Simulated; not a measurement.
## VS$_{2}$: zone-centre modes

The calculation used DFT PBE+D3(BJ), scalar-relativistic, plane waves, PAW. Cutoff 420 eV, 12×12×4 k-points (Γ-centred), Fermi-Dirac smearing of 0.15 eV. No spin polarisation. Phonons by linear response, acoustic sum rule imposed.

The cell, relaxed at this level:
```
V S
1.0
     3.13969    0.00000    0.00000
    -1.56985    2.71905    0.00000
     0.00000    0.00000   11.45535
V S
2 4
Direct
  0.66667 0.33333 0.11327
  0.33333 0.66667 0.61327
  0.33333 0.66667 0.98511
  0.00000 0.00000 0.24173
  0.66667 0.33333 0.48511
  0.00000 0.00000 0.74173
```

The structure comes from a generated guess, relaxed at this level; another structure or a mixture of phases may lie lower. In a metal, frequencies depend on the k mesh and the smearing, soft modes most.

Q: Is this structure stable against zone-centre distortions?

A: Yes, at Γ: no optical mode is imaginary. Strains and other wave vectors aren't tested by this run.

Q: List the optical modes at Γ (i marks imaginary ones).

A:
| frequency (meV) | degeneracy |
| --- | --- |
| 4.8 | 2 |
| 9.5 | 1 |
| 30.1 | 2 |
| 30.5 | 2 |
| 30.8 | 2 |
| 31.2 | 2 |
| 44.5 | 1 |
| 46.3 | 1 |
| 54.0 | 1 |
| 55.8 | 1 |

The PBE+D3(BJ) phonon run behind this took 12 min of wall time on one thread of Intel Xeon at 2.5 GHz (Skylake/Cascade Lake), with a peak memory of 1.8 GiB. Launch command: `dft run input.yaml --threads 1 --pin off --max-ram 2560MiB --backend cpu --events-out ev --progress --plain --runs-dir out`. The host was shared with other jobs. The program was a development build.
